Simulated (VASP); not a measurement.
Runs of VASP 6.6.1 on InP. Symmetry: F-43m, No. 216, cubic system. Conventional cell: a = 5.908 Å, b = 5.908 Å, c = 5.908 Å, α = 90.00°, β = 90.00°, γ = 90.00°. Around In (site symmetry -43m) lie 4 P at 2.56 Å. P (site symmetry -43m) is surrounded by 4 In at 2.56 Å. The cell was built by a generator and needn't be a form met in nature.

```tsv
level	cell	smearing	gap on the mesh (eV)	pressure (GPa)
PBE	uniaxial_x strain -5.0%	fermi-dirac 0.02 eV	0.70	5.4
PBE	epitaxial_111 strain -1.0%	fermi-dirac 0.02 eV	0.62	(b)
PBE	as given	fermi-dirac 0.02 eV	(a)	1.6
r2SCAN	epitaxial_111 strain -1.0%	gaussian 0.01 eV	1.07	0.9
```

Alike in all rows: task single point; potentials or basis VASP PAW PBE potentials, release 64 (In_d, P); no spin polarisation; k mesh 8 × 8 × 8; cutoff (eV) 520.

Task: Estimate the missing entries.

Result: (a) 0.58; (b) 2.6.

Caveats: spin-orbit coupling is left out, which moves the levels of the heavy elements; the PAW data sets were made with another functional, which shifts forces and pressure a little (some runs).

A k mesh can miss the band edges, and the runs leave out spin-orbit coupling on In.

Wall times with 2 atoms in the input: PBE single point (3 runs), 8.9 to 17 s each; r2SCAN single point, 53 s. They ran on one MPI rank of Intel Xeon 6975P-C (Granite Rapids). Launch command: `mpirun -np 1 vasp_std > vasp.out`. Each time covers all that its run computed. The hosts were shared, so the times are rough.
